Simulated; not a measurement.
The calculation used an electronic-structure code, DFT PBE, scalar-relativistic, plane waves, PAW. All cells share a 420 eV cutoff and Γ-centred k meshes spaced at most about 0.3 Å⁻¹ (about 0.25 or finer for metals, 2π included). Spin is collinear in cells that carry moments; the others ran without spin or lost their moments.

Each guess is relaxed in cell and atoms at zero pressure, on a coarse mesh first where it starts far from rest and then on a converged one. The steps can't lower the symmetry of the start, but it can rise. Energies are static (0 K, no zero-point motion).

Two unrelaxed guesses for Sr₂NbO₂:

A.

```yaml
crystal:
  lattice:
    - [-2.44857, 2.44857, 3.77828]
    - [2.44857, -2.44857, 3.77828]
    - [2.44857, 2.44857, -3.77828]
  atoms:
    - { symbol: Sr, position: [0.75000, 0.25000, 0.50000] }
    - { symbol: Sr, position: [0.25000, 0.75000, 0.50000] }
    - { symbol: Nb, position: [0.00000, 0.00000, 0.00000] }
    - { symbol: O, position: [0.50000, 0.00000, 0.50000] }
    - { symbol: O, position: [0.00000, 0.50000, 0.50000] }
```

B.

```yaml
crystal:
  lattice:
    - [4.29160, 0.00000, 0.00000]
    - [-2.14580, 3.71663, 0.00000]
    - [0.00000, 0.00000, 6.86635]
  atoms:
    - { symbol: Sr, position: [0.33333, 0.66667, 0.64180] }
    - { symbol: Sr, position: [0.66667, 0.33333, 0.35820] }
    - { symbol: Nb, position: [0.00000, 0.00000, 0.00000] }
    - { symbol: O, position: [0.33333, 0.66667, 0.26430] }
    - { symbol: O, position: [0.66667, 0.33333, 0.73570] }
```

Question: Do they relax into the same structure? If not, which is lower?

Answer: No. A ends lower, by 164 meV/atom. A: I4/mmm at 18.1 Å³/atom → I4/mmm at 19.4 Å³/atom; B: P-3m1 at 21.9 Å³/atom → P-3m1 at 26.5 Å³/atom. Counting O atoms around Nb and Sr (those within 1.25 times the shortest such distance or 1.15 times the sum of covalent radii, 1.27 where that leaves under three; the shortest distance is added where it exceeds 1.18 times the sum of covalent radii), the end of A has Sr 2, Nb 4 and the end of B has Sr 4, Nb 6 from 4.3 Å. End of A. Conventional cell: a = 4.405 Å, c = 9.993 Å. Sr is surrounded by 2 O at 2.50 Å, 4 Sr at 3.11 Å and 4 Nb at 3.33 Å; Nb is surrounded by 4 O at 2.20 Å and 8 Sr at 3.33 Å; O is surrounded by 2 Nb at 2.20 Å and 2 Sr at 2.50 Å. End of B. Conventional cell: a = 4.027 Å, c = 9.449 Å. Sr is surrounded by 3 O at 2.34 Å, 1 O at 2.52 Å, 3 Sr at 3.61 Å, 6 Sr at 4.03 Å and 3 Nb at 4.07 Å; around Nb lie 6 Nb at 4.03 Å, 6 Sr at 4.07 Å and 6 O at 4.27 Å; O is surrounded by 3 Sr at 2.34 Å, 1 Sr at 2.52 Å, 3 O at 3.26 Å, 6 O at 4.03 Å and 3 Nb at 4.27 Å.

Ends held by symmetry can be saddle points. Neither end is the lowest form computed: that has space group Cmmm (No. 65) and lies 0.65 eV/atom below the better end. In I4/mmm an odd number of electrons in the primitive cell allows no gap without spin; a larger cell or a magnetic state could open one. A magnetic state wasn't ruled out in cells without spin, among them I4/mmm. The magnetic state reached may not be the lowest. Some structure types and database cells were kept out of the candidates from the start, so a known form may be missing.
